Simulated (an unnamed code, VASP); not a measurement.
## Two plane-wave programs on SnS2

```
CELL_PARAMETERS angstrom
7.40000 0.00000 0.00000
-3.70000 6.40859 0.00000
0.00000 0.00000 14.90000
ATOMIC_POSITIONS crystal
Sn 0.00000 0.00000 0.16443
Sn 0.00000 0.50000 0.16443
Sn 0.50000 0.00000 0.16443
Sn 0.50000 0.50000 0.16443
S 0.33333 0.16667 0.26339
S 0.16667 0.33333 0.06547
S 0.33333 0.66667 0.26339
S 0.16667 0.83333 0.06547
S 0.83333 0.16667 0.26339
S 0.66667 0.33333 0.06547
S 0.83333 0.66667 0.26339
S 0.66667 0.83333 0.06547
```

Alike in both runs: functional PBE; k mesh 2 × 2 × 1; occupations fermi-dirac, width 0.02 eV; no spin polarisation.

The unnamed code relaxed the structure, and its values are those at the end. VASP's run is a single point on that final structure, the one shown.

```csv
,VASP,unnamed code
version,VASP 6.6.1,unnamed code
potentials or method,"VASP PAW PBE potentials, release 64 (Sn_d, S)","scalar-relativistic, plane waves, PAW"
plane-wave cutoff (eV),520,420
valence electrons in the cell,104,104
```

VASP gave:

* gap on the k mesh at the Fermi level (eV): 1.63
* rms of the force components (eV/Å): 0.002

**Question.** What did the unnamed code give for the same quantities?

**Answer.** gap on the k mesh at the Fermi level (eV): 1.63; rms of the force components (eV/Å): 0.004.

Caveats: the k mesh is coarse (spacing up to 0.49 Å⁻¹), so the values aren't converged; spin-orbit coupling is left out, which moves the levels of the heavy elements.

Run times:

|  | unnamed code | VASP |
| --- | --- | --- |
| wall time | 15 s | not given |
| run on | 1 thread | 1 core |
| processor | Arm Neoverse V2 | AMD EPYC 9R45 (Zen 5) |
| launch command | `dft run input.yaml --threads 1 --pin off --max-ram 3072MiB --backend cpu --events-out ev --progress --plain --runs-dir out` | `mpirun -np 1 vasp_std > vasp.out` |

Each time is that of a single run on a shared host, so it is rough. The unnamed code's time covers its whole relaxation, of 3 steps. The unnamed code was a development build.
